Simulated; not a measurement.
Single point on BaZn

This is artificial BaZn in an hcp lattice with alternating layers, strained and with atoms displaced, one atom being moved towards a neighbour.

Method: DFT, PBE, all-electron PAW datasets generated for the cell (no frozen core), scalar-relativistic valence, Dirac core shells, point nucleus. 3×3×1 Γ-centred k-points (coarse, not zone-converged), Fermi–Dirac occupations at kT = 0.15 eV. In metals such a mesh can move stress, forces and moments by their own size. No spin polarisation. Labels count atoms in the order given.

Lattice in Å, fractional positions:
```yaml
crystal:
  lattice:
    - [3.61029, -0.09939, 0.02239]
    - [-1.89122, 3.17156, -0.00977]
    - [0.03656, 0.00269, 5.84252]
  atoms:
    - { symbol: Ba, position: [0.81089, 0.75150, 0.36584] }
    - { symbol: Zn, position: [0.09901, 0.45538, 0.90784] }
```

Problem. What forces and pressure does this calculation give?

Solution. 
| atom | Fx (eV/Å) | Fy (eV/Å) | Fz (eV/Å) |
| --- | --- | --- | --- |
| Ba1 | -0.071 | 0.068 | 0.030 |
| Zn2 | 0.071 | -0.068 | -0.030 |

Stress xx yy zz yz xz xy in GPa, positive in compression: 2.29 2.06 -0.95 0.47 -0.47 -0.20.

* Pressure: 1.13 GPa
* Largest force: 0.102 eV/Å
